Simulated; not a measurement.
Level of theory: DFT PBE, scalar-relativistic, plane waves, PAW. The final run on the 8-atom cell used 420 eV, a Γ-centred 6×6×6 mesh, 0.02 eV smearing and no spin polarisation.

Formation energies are uncorrected and refer to the elements' standard structures at the same level (N₂ as a molecule).

Task: Give a relaxed trial structure of a cubic semiconductor made of Ga, In and N, with a gap near 0.8 eV, a formation energy near −0.25 eV/atom and about 13 Å³ per atom, in a cell of 8 atoms. Its symmetry should be P-43m (No. 215).

Result: InGa₃N₄, space group P-43m (No. 215). In has 4 N at 2.14 Å; Ga is surrounded by 4 N at 1.99 Å; N has 3 Ga at 1.99 Å and 1 In at 2.14 Å.

```
In Ga N
1.0
     4.67336    0.00000    0.00000
     0.00000    4.67336    0.00000
     0.00000    0.00000    4.67336
In Ga N
1 3 4
Direct
  0.50000 0.50000 0.50000
  0.50000 0.00000 0.00000
  0.00000 0.00000 0.50000
  0.00000 0.50000 0.00000
  0.76415 0.23585 0.76415
  0.76415 0.76415 0.23585
  0.23585 0.23585 0.23585
  0.23585 0.76415 0.76415
```

* Volume per atom: 12.76 Å³
* Density: 6.18 g/cm³
* Formation energy: −0.254 eV/atom
* Gap on the 6×6×6 mesh of the 8-atom cell: 0.84 eV

The structure comes from a generated guess, relaxed at this level; another structure or a mixture of phases may lie lower. Other answers may fit too; this one was computed.

Kohn–Sham gaps at this level usually fall short of measured ones. A later test with randomly moved atoms came back to the same energy, though modes that don't fit the test's cell weren't probed.

Wall time of the runs with 8 atoms in the input, where recorded: PBE single point (2 runs), 4.5 to 16 s each; PBE cell relaxation (2 runs), 17 to 32 s each. They ran on one thread of Intel Xeon Platinum 8259CL (Skylake/Cascade Lake). Launch command: `dft run input.yaml --threads 1 --pin off --max-ram 2560MiB --backend cpu --events-out ev --progress --plain --runs-dir out`. This isn't a like-for-like benchmark. The hosts were shared, so the times are rough. The program was a development build.
